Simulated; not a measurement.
Input

```yaml
crystal:
  lattice:
    - [-1.740875132, 1.4324603734, 1.2758060675]
    - [1.4324603734, -1.740875132, 1.2758060675]
    - [3.2273519399, 3.2273519399, -1.8406682627]
  atoms:
    - { symbol: Co, position: [0.958504072, 0.041495928, 1.0], spin: 1.685 }
    - { symbol: Co, position: [0.791495928, 0.208504072, 0.5], spin: 1.685 }
hamiltonian:
  xc: pbe
  pseudopotentials:
    kind: paw
    paw:
      Co: "pseudopotentials/Co.paw"
basis:
  ecutwfc: 420
  fft_grid_basis: typed
kpoints:
  mp_grid: { grid: [18, 18, 9], shift: [0, 0, 0] }
magnetization:
  spin_polarized: true
scf:
  occupations: { method: fermi_dirac, width: 0.05 }
  lower_state_search: "off"
output:
  stress: true
```

Terminal output

```
Engine: dft, x86_64-unknown-linux-gnu
Pseudopotentials: kind: paw
Pseudopotential: Co, paw, valence charge 17, recommended cutoff 420 eV (normal) 
Functional definition: PBE
  parameter kappa = 0.804
  parameter beta = 0.06672455060314922
  exchange = pbe_x(kappa = kappa, mu = beta*pi^2/3)
  correlation = pbe_c(beta = beta)
Crystal: 2 atoms, lattice volume = 24.331 Å³
Basis set: ecut = 420 eV, 463 PW (Γ)
Bands: 23, of which v1, the nominal top of the filled ones, is band 17 counted from 1 (16 counted from 0)
Symmetry: 4 space group operations
Space group: C2/c (ITA 15), of the structure as read, at distance tolerance 2.9e-5 Å
Magnetic group: BNS 15.85 (UNI 92), of the structure as read, at distance tolerance 2.9e-5 Å
k-points: 775 of 2916
Non-local potential: Co, projectors of the file, l = 0: 3, l = 1: 2, l = 2: 3, l = 3: 1
PAW form: soft (Blöchl's): semilocal exchange-correlation on the pseudo side does not see the compensation charge
PAW one-centre angular grid: Co, 590 points (default); XC on 64 Gauss nodes
Initial density: superposition of atomic densities (chi_scale 0.1, normalization cell)
Starting moments: Σ|m| = 3.37 μB on 2 of 2 sites
Initial wavefunctions: pseudopotential atomic-orbital guess
Functional: x = pbe(κ = 0.804, μ = 0.2195149727645171), c = pbe(β = 0.06672455060314922)
iter 1 solved again at ethr=1.93e-4 eV; its pass at ethr=3.10e-3 eV (dr2=6.58e-2 eV) is discarded
SCF iter   1: F=—  HF=-10251.965066 eV  |F-HF|=—  |Δ(HF+E_count)|=         —  Δρ=4.99e-2 (↑2.65e-2 ↓4.99e-2)  dr2=6.57e-2  dr2_m=3.20e-1  M=3.256 μB ∫|m|=3.345 μB  β_m=1.00  ethr=1.93e-4  ⟨swp⟩=1.0  Hψ=182485  notcnv=0
SCF iter   2: F=—  HF=-10251.971333 eV  |F-HF|=—  |Δ(HF+E_count)|=   6.27e-3  Δρ=1.68e-2 (↑5.82e-3 ↓1.68e-2)  dr2=2.03e-2  dr2_m=2.45e-2  M=3.242 μB ∫|m|=3.504 μB  β_m=1.00  ethr=1.93e-4  ⟨swp⟩=3.0  Hψ=68858  notcnv=0
SCF iter   3: F=—  HF=-10252.012579 eV  |F-HF|=—  |Δ(HF+E_count)|=   4.12e-2  Δρ=5.23e-3 (↑4.11e-3 ↓5.23e-3)  dr2=1.71e-3  dr2_m=4.25e-3  M=3.254 μB ∫|m|=3.574 μB  β_m=1.00  ethr=5.98e-5  ⟨swp⟩=2.0  Hψ=63627  notcnv=0
SCF iter   4: F=—  HF=-10252.061659 eV  |F-HF|=—  |Δ(HF+E_count)|=   4.91e-2  Δρ=3.51e-3 (↑3.51e-3 ↓2.00e-3)  dr2=2.56e-4  dr2_m=1.64e-3  M=3.274 μB ∫|m|=3.617 μB  β_m=1.00  ethr=5.03e-6  ⟨swp⟩=2.0  Hψ=70213  notcnv=0
SCF iter   5: F=—  HF=-10252.093703 eV  |F-HF|=—  |Δ(HF+E_count)|=   3.20e-2  Δρ=2.88e-3 (↑2.88e-3 ↓1.63e-3)  dr2=1.88e-4  dr2_m=1.11e-3  M=3.295 μB ∫|m|=3.650 μB  β_m=1.00  ethr=7.54e-7  ⟨swp⟩=2.0  Hψ=63032  notcnv=0
SCF iter   6: F=—  HF=-10252.112308 eV  |F-HF|=—  |Δ(HF+E_count)|=   1.86e-2  Δρ=2.00e-3 (↑2.00e-3 ↓1.70e-3)  dr2=1.80e-5  dr2_m=7.56e-4  M=3.314 μB ∫|m|=3.677 μB  β_m=1.00  ethr=5.54e-7  ⟨swp⟩=2.0  Hψ=62594  notcnv=0
SCF iter   7: F=—  HF=-10252.123200 eV  |F-HF|=—  |Δ(HF+E_count)|=   1.09e-2  Δρ=1.55e-3 (↑1.40e-3 ↓1.55e-3)  dr2=3.02e-6  dr2_m=4.82e-4  M=3.329 μB ∫|m|=3.698 μB  β_m=1.00  ethr=5.29e-8  ⟨swp⟩=2.2  Hψ=63465  notcnv=0
SCF iter   8: F=—  HF=-10252.129806 eV  |F-HF|=—  |Δ(HF+E_count)|=   6.61e-3  Δρ=1.31e-3 (↑1.21e-3 ↓1.31e-3)  dr2=8.76e-6  dr2_m=3.49e-4  M=3.342 μB ∫|m|=3.716 μB  β_m=0.30  ethr=8.87e-9  ⟨swp⟩=3.0  Hψ=74177  notcnv=0
Mixer restart at iter 8: flushing history
spin-set hold released at iteration 8 (site moments contracting): the magnetisation degrees of freedom join the quasi-Newton model from the next iteration; the mixer history was flushed
SCF iter   9: F=—  HF=-10252.134525 eV  |F-HF|=—  |Δ(HF+E_count)|=   4.72e-3  Δρ=1.80e-3 (↑1.80e-3 ↓1.72e-3)  dr2=3.98e-6  dr2_m=6.85e-4  M=3.352 μB ∫|m|=3.728 μB  β_m=0.56  ethr=8.87e-9  ⟨swp⟩=3.0  Hψ=73665  notcnv=0
SCF iter  10: F=—  HF=-10252.140027 eV  |F-HF|=—  |Δ(HF+E_count)|=   5.50e-3  Δρ=2.46e-3 (↑1.04e-3 ↓2.46e-3)  dr2=2.98e-4  dr2_m=6.75e-4  M=3.385 μB ∫|m|=3.772 μB  β_m=0.82  ethr=8.87e-9  ⟨swp⟩=3.0  Hψ=89173  notcnv=0
SCF iter  11: F=—  HF=-10252.141194 eV  |F-HF|=—  |Δ(HF+E_count)|=   1.17e-3  Δρ=3.30e-3 (↑3.30e-3 ↓3.07e-3)  dr2=5.38e-3  dr2_m=4.92e-6  M=3.389 μB ∫|m|=3.780 μB  β_m=0.56  ethr=8.87e-9  ⟨swp⟩=3.7  Hψ=101322  notcnv=0  defer=12  recentre
SCF iter  12: F=—  HF=-10252.140088 eV  |F-HF|=—  |Δ(HF+E_count)|=   1.11e-3  Δρ=7.07e-5 (↑6.87e-5 ↓7.07e-5)  dr2=8.57e-9  dr2_m=1.08e-6  M=3.395 μB ∫|m|=3.787 μB  β_m=0.78  ethr=8.87e-9  ⟨swp⟩=3.2  Hψ=99054  notcnv=0  defer=21
iter 13 did not close the SCF: its close was put off for a magnetic moment that had not settled (scf_convergence_deferred on its scf_iter line)
SCF iter  13: F=-10252.140089 eV  HF=-10252.140089 eV  |F-HF|=4.84e-8  |Δ(HF+E_count)|=   6.14e-7  Δρ=1.74e-5 (↑1.71e-5 ↓1.74e-5)  dr2=8.91e-9  dr2_m=6.32e-8  M=3.395 μB ∫|m|=3.787 μB  β_m=0.89  ethr=2.52e-11  ⟨swp⟩=4.0  Hψ=112432  notcnv=0
SCF iter  14: F=-10252.140089 eV  HF=-10252.140089 eV  |F-HF|=1.17e-9  |Δ(HF+E_count)|=   6.20e-8  Δρ=3.80e-6 (↑2.33e-6 ↓3.80e-6)  dr2=5.82e-10  dr2_m=1.69e-9  M=3.395 μB ∫|m|=3.787 μB  ethr=2.52e-11  ⟨swp⟩=1.7  Hψ=107220  notcnv=0
SCF 1 converged in 14 iterations: F = -10252.140089 eV  dr2 = 5.82e-10
SCF converged after 14 iterations
Magnetization: 3.3947 μB (18.6974 up, 15.3026 down)
Absolute magnetization: 3.7878 μB (∫|ρ↑−ρ↓|, with the PAW one-centre terms)
Spin contamination: 0.0733 ħ² per cell (⟨S²⟩ above its minimum at these occupations)
Per-site moments (μB) at R_I (Å): [(1.7861436286231585, 1.0610681683859275), (1.7861436286231578, 1.0610681683859275)]
Free energy (F): -10252.140089 eV
Harris-Foulkes:  -10252.140089 eV  (|F-HF|=1.17e-9)
Internal energy: -10252.122272 eV  (E = F + TS)
E sigma→0 (E₀):  -10252.131180 eV
Entropy (-TS):   -0.017817 eV (-8.908 meV/atom)
Fermi energy:    16.281517 eV
--- Per-component energies (eV) ---
  E_band       = -565.880800
  E_kinetic    = 900.626907
  E_local      = -5988.902307  (includes V_loc(G=0)·N_el)
  E_nonlocal   = 909.549103
  E_hartree    = 2498.112105
  E_xc         = -315.490933
  E_vxc        = -406.931172  (∫ρ·V_xc dr)
  E_paw        = -3030.180839  (= ΣΔE_a)
  E_vpaw       = -976.448836  (= ΣTr[D̂ρ^β])
  E_aug_tail   = 0.000150  (compensation charges beyond the density's cutoff)
  E_ewald      = -5225.836458
  E_smearing   = -0.017817  (= −TS)
  E_closure    = -0.000000  (closes the sum)
  Σ components = -10252.140089   (vs F -10252.140089, Δ=0.00e0)
--- Stress (GPa, compression-positive) ---
      -18.407551       0.040703      -0.055683
        0.040703     -18.407551      -0.055683
       -0.055683      -0.055683     -18.382239
  P = ⅓ Tr σ = -18.3991 GPa (-183.991 kbar)
```

Command:

```sh
dft run input.yaml --threads 2 --pin off --max-ram 6144MiB --backend cpu --events-out ev --progress --plain --runs-dir out
```

On 2 threads of Intel(R) Xeon(R) Platinum 8259CL CPU @ 2.50GHz (Skylake/Cascade Lake) (shared host) this took about 61 s of wall time and 110 s of CPU time.
